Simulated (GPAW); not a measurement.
**CeS: single point from a typed occupation with PBE+U**

The system is CeS.

```
CELL_PARAMETERS angstrom
0.00000 2.88300 2.88300
2.88300 0.00000 2.88300
2.88300 2.88300 0.00000
ATOMIC_POSITIONS crystal
Ce 0.50000 0.50000 0.50000
S 0.00000 0.00000 0.00000
```

The cell comes from a database or a generator and needn't be the stable form of this composition.

| Item | Value |
| --- | --- |
| Program | GPAW 26.7.0 |
| Task | single point from a typed occupation |
| Functional | PBE |
| Potentials or basis | GPAW PAW data sets (gpaw-data 1.2.1) |
| Cutoff | 600 eV |
| Basis | pw |
| k mesh | 6 × 6 × 6 |
| Occupations | gaussian, width 0.05 eV |
| Spin | no spin polarisation |
| Hubbard terms | Ce f U = 6 eV |
| Maxiter | 120 |
| start of the occupation matrix | atoms |
| Convergence | density=0.0001 energy=1e-05 |

The pressure is -6.4 GPa and the band gap on the k mesh is none (metal or under the smearing width).

Levels at points of the mesh, in eV from the Fermi level:
```csv
k point,band 5,band 6,band 7,band 8,band 9,band 10,band 11,band 12,band 13,band 14
"(0.00, 0.00, 0.00)",-14.24,-3.45,-3.45,-3.45,-0.27,-0.27,-0.27,0.37,0.60,0.60
"(0.50, 0.50, 0.00)",-14.04,-4.13,-3.58,-3.58,-2.26,0.36,0.56,0.56,0.71,0.77
"(0.50, 0.50, 0.50)",-12.91,-6.14,-5.03,-5.03,0.12,0.40,0.40,0.64,0.64,0.73
```

Eigenvalues of the final occupation matrices:
```tsv
site	spin	trace	eigenvalues
atom 1 	1	0.36	0.02 0.02 0.02 0.05 0.09 0.09 0.09
```

Wall time 22 s on 1 thread of Intel(R) Xeon(R) Platinum 8259CL CPU @ 2.50GHz (Skylake/Cascade Lake), with other jobs on the host, peak memory 0.18 GiB.

Caveat: the cutoff is short for stress and forces, so pressures can be off by a GPa or more; one-centre terms of the f shell are cut off; the run has no spin polarisation; U without spin polarisation on a metal has little footing. Spin polarisation is off, so any magnetic state and its effect on volume and gap are missing.
